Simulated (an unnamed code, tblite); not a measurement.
# Cd$_{2}$SO with GFN1-xTB from a Python script

These are simulated results from tblite 0.8.0, not measurements. The cell was built from a prototype and was relaxed with r2SCAN in plane waves (unnamed code). It may be hypothetical. All runs are without spin polarisation.

It is tetragonal, P4/mmm (No. 123); conventional cell a = 3.651 Å, c = 5.033 Å, 16.77 Å³ an atom. O has 6 Cd at 2.52–2.58 Å; Cd has 2 O at 2.52 Å and 4 S at 2.58 Å; S has 6 Cd at 2.52–2.58 Å; Cd has 2 S at 2.52 Å and 4 O at 2.58 Å.

tblite solves periodic systems at the zone centre alone, so the script builds a cluster of 3×3×2 conventional cells (72 atoms), which folds in a coarse mesh of k points.

Input script:

```python
import json
from ase import Atoms
from ase.build import make_supercell
from ase.units import Bohr, GPa, Hartree
from tblite.interface import Calculator

atoms = Atoms(['O', 'Cd', 'S', 'Cd'],
              cell=[[3.6508323, 0.0, 0.0], [0.0, 3.6508323, 0.0], [0.0, 0.0, 5.03287693]],
              scaled_positions=[[0.0, 0.0, 0.0], [0.0, 0.0, 0.5], [0.5, 0.5, 0.5], [0.5, 0.5, 0.0]],
              pbc=True)
cluster = make_supercell(atoms, [[3, 0, 0], [0, 3, 0], [0, 0, 2]])
calc = Calculator('GFN1-xTB', cluster.numbers, cluster.positions / Bohr, lattice=cluster.cell[:] / Bohr, periodic=cluster.pbc)
calc.set('temperature', 0.02 / Hartree)
calc.set('max-iter', 150)
res = calc.singlepoint()
levels = res.get('orbital-energies') * Hartree
nv = round(res.get('orbital-occupations').sum() / 2)
cells = len(cluster) // len(atoms)
out = {'energy_per_cell': res.get('energy') * Hartree / cells, 'homo': levels[nv - 1], 'lumo': levels[nv],
       'stress': (-res.get('virial') * Hartree / cluster.get_volume() / GPa).tolist(), 'charges': res.get('charges')[:len(atoms)].tolist(), 'electrons': 2 * nv / cells}
json.dump(out, open('results.json', 'w'))
for key, value in out.items():
    print(key, value)
```

Command: `python run.py`.

What it printed:

```
------------------------------------------------------------
  cycle        total energy    energy error   density error
------------------------------------------------------------
      1     -149.7886113546  -1.4933768E+02   8.9392405E-01
      2     -77.21016383532   7.2578448E+01   1.0396397E+00
      3     -167.7497757274  -9.0539612E+01   4.6335666E-01
      4     -179.3949510263  -1.1645175E+01   1.6228053E-01
      5     -179.1461152456   2.4883578E-01   2.3640657E-01
      6     -180.2236792172  -1.0775640E+00   1.7355209E-01
      7     -180.5248076411  -3.0112842E-01   1.4430606E-01
      8     -180.5539733155  -2.9165674E-02   1.3281140E-01
      9     -181.1171787631  -5.6320545E-01   7.2489804E-02
     10     -181.1926405413  -7.5461778E-02   5.8493764E-02
     11     -181.1946530385  -2.0124972E-03   5.2412158E-02
     12     -181.2430537969  -4.8400758E-02   3.6517565E-02
     13     -181.1940136249   4.9040172E-02   4.2644746E-02
     14     -181.1581324490   3.5881176E-02   5.5040913E-02
     15     -181.1929376287  -3.4805180E-02   4.9507258E-02
     16     -181.2297951601  -3.6857531E-02   3.7248633E-02
     17     -181.2633413211  -3.3546161E-02   2.1782394E-02
     18     -181.2790487024  -1.5707381E-02   1.0972361E-02
     19     -181.2807316577  -1.6829553E-03   8.0739480E-03
     20     -181.2829777116  -2.2460539E-03   3.3292165E-03
     21     -181.2832529752  -2.7526359E-04   2.0959016E-03
     22     -181.2834227982  -1.6982300E-04   9.2356743E-04
     23     -181.2833912794   3.1518799E-05   1.4027698E-03
     24     -181.2834187953  -2.7515896E-05   1.1376094E-03
     25     -181.2834610070  -4.2211732E-05   4.6927099E-04
     26     -181.2834637717  -2.7646691E-06   3.8869083E-04
     27     -181.2834673738  -3.6021090E-06   2.2519048E-04
     28     -181.2834679689  -5.9514599E-07   1.9145272E-04
     29     -181.2834682452  -2.7623108E-07   1.7192502E-04
     30     -181.2834688508  -6.0563474E-07   1.1806661E-04
     31     -181.2834690093  -1.5849676E-07   9.7679350E-05
     32     -181.2834691822  -1.7292029E-07   6.6229364E-05
     33     -181.2834692697  -8.7480799E-08   4.7070556E-05
     34     -181.2834693009  -3.1231764E-08   3.7401122E-05
     35     -181.2834693296  -2.8655506E-08   2.2687746E-05
     36     -181.2834693394  -9.8205533E-09   1.5217847E-05
------------------------------------------------------------

energy_per_cell -274.05413689062186
homo -14.804154492811541
lumo -14.804151990494676
stress [[10.510900836581492, 3.4088952655832234e-06, -2.290900875227983e-06], [3.408895265499418e-06, 10.510900841028423, -2.290733281240661e-06], [-2.2909008752323e-06, -2.290733281278778e-06, 18.380794407280355]]
charges [-0.48192667414380175, 0.2037409756223827, 0.0863437131399099, 0.1920156196662084]
electrons 16.0
```

The cycle table is in hartree for the whole cluster, and the lines after it are in eV (the energy for one cell). The printed stress is in GPa and positive in compression, and the pressure is its mean diagonal.

GFN1-xTB gives no gap at the points read. On the same cell, plane-wave PBE (unnamed code, 8×8×6 k points and the special points) gives a gap of 0.08 eV and r2SCAN a gap of 0.61 eV; on shared hosts these took about 7.5 and 20 core-seconds on the 4-atom cell. Semilocal gaps usually lie below measured ones.

The same script was run on cells scaled at fixed shape and fractional coordinates:

| volume (Å³/atom) | energy (meV/atom) | pressure (GPa, positive in compression) | gap (eV) |
| --- | --- | --- | --- |
| 14.76 | 258.9 | 29.88 | 0.00 |
| 15.76 | 103.8 | 20.17 | 0.00 |
| 16.77 | 0.0 | 13.13 | 0.00 |
| 17.78 | -63.8 | 7.43 | 0.00 |
| 18.78 | -96.9 | 3.31 | 0.00 |

The minimum lies beyond the largest of these volumes.

xTB was fitted mostly to molecules, and a small cluster samples few k points, so gaps, pressures and kinks along a curve can be far from a solid's.

Spin-orbit coupling is left out.
